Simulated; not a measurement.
System: YbS (rock salt type), 2 atoms in the cell.

Level of theory: development build, PBE, plane waves, PAW datasets (generated soft set 1).

Cutoff 420 eV; k-mesh 8×8×8 Γ-centred; Fermi–Dirac smearing of 0.1 eV; no spin polarisation; no spin–orbit coupling.

```
CELL_PARAMETERS angstrom
0.00000 2.84000 2.84000
2.84000 0.00000 2.84000
2.84000 2.84000 0.00000
ATOMIC_POSITIONS crystal
Yb 0.00000 0.00000 0.00000
S 0.50000 0.50000 0.50000
```

Task: What pressure does the calculation give?

Result: The pressure is -2.90 GPa, so at these settings the cell is stretched and would shrink.

Task: Metal or insulator on this mesh?

Result: No gap opens on the mesh: the bands overlap.

The stress includes the program's correction for the finite plane-wave basis.

The k-mesh is modest, so these values aren't fully converged in k. The real crystal is a semiconductor; semilocal functionals such as PBE can close its gap, a known failure.
